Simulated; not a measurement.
The calculation used DFT PBE, scalar-relativistic, plane waves, PAW. All cells share a 420 eV cutoff and Γ-centred k meshes spaced at most about 0.3 Å⁻¹ (about 0.25 or finer for metals, 2π included). No spin polarisation in the final relaxations.

These are static total energies at zero pressure.

Two forms of La2SnO were relaxed alike.

A. Space group P6/mmm (No. 191), hexagonal, a = 3.764 Å, c = 11.090 Å. Around La lie 1 O at 2.10 Å, 1 Sn at 3.44 Å, 6 La at 3.76 Å and 1 La at 4.21 Å; Sn is surrounded by 2 La at 3.44 Å and 6 Sn at 3.76 Å; around O lie 2 La at 2.10 Å.

B. Space group P6_3/mmc (No. 194), hexagonal, a = 4.039 Å, c = 15.717 Å. Around La lie 3 Sn at 3.33 Å, 3 O at 3.33 Å and 9 La at 3.89–4.04 Å; Sn is surrounded by 3 O at 2.33 Å and 6 La at 3.33 Å; around O lie 3 Sn at 2.33 Å and 6 La at 3.33 Å.

Task: Which is lower in energy, and by how much?

Result: A is lower, by 0.31 eV/atom. A has space group P6/mmm (No. 191), 34.0 Å³/atom and no gap on its mesh; B has space group P6_3/mmc (No. 194), 27.8 Å³/atom and no gap. Counting La or Sn atoms around O (for each partner element, those within 1.25 times its shortest distance or 1.15 times the sum of covalent radii, where it is the nearest in units of that sum or under 1.3), A has O 2 and B has O 9. The lower one is the more open, so pressure narrows the difference. Both come from invented guesses. A third cell relaxed alike, in P6_3/mmc, lies 0.74 eV/atom below the lower of the two.

A magnetic state wasn't ruled out in cells without spin, among them P6_3/mmc. Cells relaxed within their symmetry can be saddle points.

Cost: 3 of the runs behind this (PBE cell relaxation; inputs of 4 to 8 atoms) took 70 s to 3.2 min of wall time each, on one thread of Arm Neoverse V1. Launch command: `dft run input.yaml --threads 1 --pin off --max-ram 2560MiB --backend cpu --events-out ev --progress --plain --runs-dir out`. The hosts were shared with other jobs. The program was a development build.
